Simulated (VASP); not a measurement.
# Settings for CaSe: deformation potentials

CaSe, Fm-3m (no. 225), 2 atoms in the cell. PBE, strained cells; PAW potentials Se, Ca_sv (PBE set). VASP 6.6.1.

Wanted: gap against ln V within 0.1 eV.

The series start from Relative volume step: 0.02; Cutoff (eV): 340; k-point spacing (1/Å): 0.3. Each series keeps the choices made before it, and each single choice may use up half of a tolerance. Times cover all steps of a run.

## Relative volume step

| Relative volume step | Gap against ln V (eV) | Time (s) |
|---|---|---|
| 0.06 | 2.18 | 45 |
| 0.02 | 2.17 | 43 |
| 0.01 (reference) | 2.16 | 45 |

Chosen: 0.06, the loosest value from which every tighter one stays within half of the tolerance.

## Cutoff (eV)

| Cutoff (eV) | Gap against ln V (eV) | Time (s) |
|---|---|---|
| 200 | 2.25 | 30 |
| 340 | 2.18 | 45 |
| 430 (reference) | 2.19 | 52 |

Chosen: 340.

## k-point spacing (1/Å)

| k-point spacing (1/Å) | Gap against ln V (eV) | Time (s) |
|---|---|---|
| 0.7 | 1.97 | 31 |
| 0.3 | 2.18 | 45 |
| 0.2 (reference) | 2.25 | 65 |

Chosen: 0.2; the next looser run is off by more than half of the tolerance, so convergence isn't shown beyond this value.

## All choices together

| Input | Gap against ln V (eV) | Time (s) |
|---|---|---|
| quick settings (naive) | 1.80 | 21 |
| chosen settings | 2.25 | 65 |
| reference settings throughout | 2.23 | 78 |

The chosen settings stay within the tolerance of the reference run, but the reference itself isn't shown to be converged in: k-point spacing (1/Å).

## The input

INCAR.step1:
```
SYSTEM = CaSe
PREC = Accurate
ENCUT = 400
EDIFF = 1E-7
ISMEAR = 0
SIGMA = 0.05
ALGO = Normal
LREAL = .False.
LASPH = .True.
NELM = 100
LWAVE = .False.
LCHARG = .False.
IBRION = 2
NSW = 30
ISIF = 3
EDIFFG = -0.005
KPAR = 4
```

INCAR.step2:
```
SYSTEM = CaSe
PREC = Accurate
ENCUT = 340
EDIFF = 1E-6
ISMEAR = 0
SIGMA = 0.05
ALGO = Normal
LREAL = .False.
LASPH = .True.
NELM = 100
LWAVE = .False.
LCHARG = .False.
KPAR = 4
```

INCAR.step7, as INCAR.step2 but for:
```
+ IBRION = 2
+ NSW = 15
+ EDIFFG = -0.005
```

KPOINTS.step1:
```
k-points
0
Gamma
  7 7 7
```

KPOINTS.step2:
```
Automatic mesh
0
Gamma
  10 10 10
  0 0 0
```

POSCAR.step1:
```
CaSe
1.0
    0.0000000000      2.9560000000      2.9560000000
    2.9560000000      0.0000000000      2.9560000000
    2.9560000000      2.9560000000      0.0000000000
Se Ca
1 1
Direct
    0.5000000000      0.5000000000      0.5000000000
    0.0000000000      0.0000000000      0.0000000000
```

POSCAR.step2:
```
CaSe
1.0
    0.0000000000      2.9820128747      2.9820128747
    2.9820128747      0.0000000000      2.9820128747
    2.9820128747      2.9820128747      0.0000000000
Se Ca
1 1
Direct
    0.5000000000      0.5000000000      0.5000000000
    0.0000000000      0.0000000000      0.0000000000
```

POSCAR.step3:
```
CaSe
1.0
    0.0000000000      3.0404985637      3.0404985637
    3.0404985637      0.0000000000      3.0404985637
    3.0404985637      3.0404985637      0.0000000000
Se Ca
1 1
Direct
    0.5000000000      0.5000000000      0.5000000000
    0.0000000000      0.0000000000      0.0000000000
```

POSCAR.step4:
```
CaSe
1.0
    0.0000000000      2.9211383881      2.9211383881
    2.9211383881      0.0000000000      2.9211383881
    2.9211383881      2.9211383881      0.0000000000
Se Ca
1 1
Direct
    0.5000000000      0.5000000000      0.5000000000
    0.0000000000      0.0000000000      0.0000000000
```

POSCAR.step5:
```
CaSe
1.0
    0.0000000000      2.9372826816      3.0714732610
    2.9372826816      0.0000000000      3.0714732610
    2.9372826816      2.9372826816      0.0000000000
Se Ca
1 1
Direct
    0.5000000000      0.5000000000      0.5000000000
    0.0000000000      0.0000000000      0.0000000000
```

POSCAR.step6:
```
CaSe
1.0
    0.0000000000      3.0267430678      2.8925524885
    3.0267430678      0.0000000000      2.8925524885
    3.0267430678      3.0267430678      0.0000000000
Se Ca
1 1
Direct
    0.5000000000      0.5000000000      0.5000000000
    0.0000000000      0.0000000000      0.0000000000
```

POSCAR.step7:
```
CaSe
1.0
    0.0894603862      3.0267430678      3.0267430678
    3.0267430678      0.0894603862      3.0267430678
    3.0267430678      3.0267430678      0.0894603862
Se Ca
1 1
Direct
    0.5000000000      0.5000000000      0.5000000000
    0.0000000000      0.0000000000      0.0000000000
```

POSCAR.step8:
```
CaSe
1.0
   -0.0894603862      2.9372826816      2.9372826816
    2.9372826816     -0.0894603862      2.9372826816
    2.9372826816      2.9372826816     -0.0894603862
Se Ca
1 1
Direct
    0.5000000000      0.5000000000      0.5000000000
    0.0000000000      0.0000000000      0.0000000000
```

Commands (each step's output is kept before the next begins):
```
cat potpaw_PBE.64/Se/POTCAR potpaw_PBE.64/Ca_sv/POTCAR > POTCAR
cp INCAR.step1 INCAR
cp KPOINTS.step1 KPOINTS
cp POSCAR.step1 POSCAR
mpirun -np 4 vasp_std > vasp.out
rm WAVECAR CHG
cp INCAR.step2 INCAR
cp KPOINTS.step2 KPOINTS
cp POSCAR.step2 POSCAR
mpirun -np 4 vasp_std > vasp.out
rm WAVECAR CHG
cp POSCAR.step3 POSCAR
mpirun -np 4 vasp_std > vasp.out
rm WAVECAR CHG
cp POSCAR.step4 POSCAR
mpirun -np 4 vasp_std > vasp.out
rm WAVECAR CHG
cp POSCAR.step5 POSCAR
mpirun -np 4 vasp_std > vasp.out
rm WAVECAR CHG
cp POSCAR.step6 POSCAR
mpirun -np 4 vasp_std > vasp.out
rm WAVECAR CHG
cp INCAR.step7 INCAR
cp POSCAR.step7 POSCAR
mpirun -np 4 vasp_std > vasp.out
rm WAVECAR CHG
cp POSCAR.step8 POSCAR
mpirun -np 4 vasp_std > vasp.out
```

Limits: b and d are read from the valence top without spin-orbit coupling.

The chosen input took VASP 6.6.1 65 s on 4 cores (Intel Xeon Platinum 8488C (Sapphire Rapids)), a shared host.
